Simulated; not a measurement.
Method: DFT PBE+D3(BJ), scalar-relativistic, plane waves, PAW. The final run on the 6-atom cell used 420 eV, a Γ-centred 12×12×4 mesh, 0.02 eV smearing and no spin polarisation.

Formation energies are uncorrected and refer to the elements' standard structures at the same level (H₂ as a molecule). The references include crystalline Br.

Problem. Give a relaxed trial structure of a trigonal semiconductor with formula CaHBr, with a gap near 1.0 eV, a formation energy near −1.20 eV/atom and a density near 3.0 g/cm³, in a cell of 6 atoms. Its symmetry should be P3m1 (No. 156).

Solution. CaHBr, space group P3m1 (No. 156). Around Ca on its first site lie 6 H at 2.38–2.39 Å, 1 Br at 3.36 Å, 6 Ca at 3.92 Å and 3 Br at 3.99 Å; Ca on its second site has 6 Br at 2.83–2.84 Å; around H on its first site lie 3 Ca at 2.38 Å and 3 H at 2.71 Å; Br on its first site has 3 Ca at 2.84 Å; 2 more sites not described.

```
CELL_PARAMETERS angstrom
3.91965 0.00000 0.00000
-1.95982 3.39451 0.00000
0.00000 0.00000 10.05205
ATOMIC_POSITIONS crystal
Ca 0.00000 0.00000 0.32593
Ca 0.66667 0.33333 0.82163
H 0.33333 0.66667 0.25226
H 0.66667 0.33333 0.40086
Br 0.00000 0.00000 0.99191
Br 0.33333 0.66667 0.65225
```

- Volume per atom: 22.3 Å³
- Density: 3.0 g/cm³
- Energy over the elements: −1.196 eV/atom
- Gap on the 12×12×4 mesh of the 6-atom cell: 0.98 eV

The cell was found from a structure generator's guess, not taken from experiment. Other answers may fit too; this one was computed.

Kohn–Sham gaps at this level usually fall short of measured ones. With hydrogen, zero-point motion can shift formation energies by some tens of meV/atom. A structure relaxed within its symmetry needn't be a true minimum.

Wall-clock times with 6 atoms in the input, where recorded: PBE+D3(BJ) single point, 7.4 s; PBE+D3(BJ) cell relaxation (2 runs), 55 s to 4.1 min each. They ran on one thread of Intel Xeon at 2.5 GHz (Skylake/Cascade Lake). Launch command: `dft run input.yaml --threads 1 --pin off --max-ram 2560MiB --backend cpu --events-out ev --progress --plain --runs-dir out`. This isn't a like-for-like benchmark. The hosts were shared, so the times are rough. The program was a development build.
